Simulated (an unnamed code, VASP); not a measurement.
One calculation of V3O, two programs

```
V O
1.0
     3.60798    0.00000    0.00000
     0.00000    3.60798    0.00000
     0.00000    0.00000    3.60798
V O
3 1
Direct
  0.50000 0.00000 0.50000
  0.00000 0.50000 0.50000
  0.50000 0.50000 0.00000
  0.00000 0.00000 0.00000
```

Change from the starting cell: species swapped into the NbZn3 type (Pm-3m, No. 221).

Alike in both runs: functional PBE; k mesh 12 × 12 × 12; occupations gaussian, width 0.1 eV; no spin polarisation.

The unnamed code relaxed the structure, and its values are those at the end. VASP's run is a single point on that final structure, the one shown.

|  | VASP | unnamed code |
| --- | --- | --- |
| version | VASP 6.6.1 | unnamed code |
| potentials or method | VASP PAW PBE potentials, release 64 (V_sv, O) | scalar-relativistic, plane waves, PAW |
| plane-wave cutoff (eV) | 520 | 420 |
| valence electrons in the cell | 45 | 45 |

|  | VASP | unnamed code | unnamed code less VASP |
| --- | --- | --- | --- |
| gap on the k mesh at the Fermi level (eV) | none | none | - |
| pressure (GPa) | 0.2 | 0.0 | -0.21 |

A gap of «none» marks a metal or a gap that the smearing closes.

Caveats: an odd number of electrons without spin polarisation forces a metal; a magnetic or distorted state may lie lower; the run has no spin polarisation; semilocal functionals often make such compounds metallic where correlation or magnetic order opens a gap, which also shifts bond lengths.

Cost of the runs:

|  | unnamed code | VASP |
| --- | --- | --- |
| wall time | 8.3 s | not given |
| run on | 1 thread | 1 core |
| processor | AMD EPYC 9R45 (Zen 5) | Intel Xeon Platinum 8488C (Sapphire Rapids) |
| launch command | `dft run input.yaml --threads 1 --pin off --max-ram 2048MiB --backend cpu --events-out ev --progress --plain --runs-dir out` | `mpirun -np 1 vasp_std > vasp.out` |

Each run was timed once on a shared host, so it is rough. The unnamed code's time covers its whole relaxation, of 4 steps. The unnamed code was a development build.
